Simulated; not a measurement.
Below is a relaxed structure of LiTa3O4. The cell was found from a structure generator's guess, not taken from experiment.

Method: DFT PBE, scalar-relativistic, plane waves, PAW. Cutoff 420 eV, Γ-centred mesh, Gaussian smearing, no spin polarisation.

```yaml
crystal:
  lattice:
    - [2.85961, 0.00000, 0.00000]
    - [0.00000, 2.91218, 0.00000]
    - [0.00000, 0.00000, 10.89659]
  atoms:
    - { symbol: Li, position: [0.00000, 0.00000, 0.86638] }
    - { symbol: Ta, position: [0.50000, 0.00000, 0.38125] }
    - { symbol: Ta, position: [0.50000, 0.50000, 0.60252] }
    - { symbol: Ta, position: [0.00000, 0.50000, 0.08357] }
    - { symbol: O, position: [0.00000, 0.00000, 0.68684] }
    - { symbol: O, position: [0.50000, 0.00000, 0.14073] }
    - { symbol: O, position: [0.50000, 0.50000, 0.94272] }
    - { symbol: O, position: [0.00000, 0.50000, 0.29600] }
```

The zero of energy is the elements' standard structures at the same level (O₂ as a molecule); no fitted shifts are applied.

Question: What space group does it have?

Answer: Pmm2 (No. 25). Conventional cell: a = 2.860 Å, b = 2.912 Å, c = 10.897 Å. Around Li lie 1 O at 1.96 Å, 4 O at 2.20 Å and 2 Ta at 2.78 Å; Ta on its first site has 4 O at 2.24 Å, 1 O at 2.62 Å and 6 Ta at 2.82–2.91 Å; around Ta on its second site lie 4 O at 2.24 Å and 6 Ta at 2.82–2.91 Å; around O on its first site lie 1 Li at 1.96 Å and 4 Ta at 2.24 Å; 4 more sites not described.

Question: How far does it lie from the elements in energy?

Answer: −1.79 eV/atom.

Question: Is it a metal?

Answer: Yes, bands cross the Fermi level on the 10×10×4 mesh.

Question: From what recipe could a structure generator have reached it?

Answer: One such recipe: species swapped into a database cell of Ba4GaSn3 (Pmm2, No. 25). Other recipes can lead to the same cell.

The last run used a 10×10×4 mesh (in the run's order of axes) for its 8-atom cell and Gaussian smearing of 0.10 eV. Spin–orbit coupling, which can matter for Ta, is left out. A later test with randomly moved atoms led to a structure 32 meV/atom lower, so this end is a saddle point or a shallow minimum. Another cell of the same search, in P1, lies 32 meV/atom lower, so this cell isn't the stable form at this level.

Cost: 6 of the runs behind this (inputs of 8 atoms; 1 unconverged or failed) lasted 41 s to 15 min of wall time each (median 1.9 min), on one thread of Intel Xeon at 2.7 GHz. Among them: PBE single point (2 runs), 41 to 47 s each; PBE cell relaxation (3 runs), 56 s to 15 min each. Launch command: `dft run input.yaml --threads 1 --pin off --max-ram 2560MiB --backend cpu --events-out ev --progress --plain --runs-dir out`. This isn't a like-for-like benchmark. The hosts were shared, so the times are rough. The program was a development build.
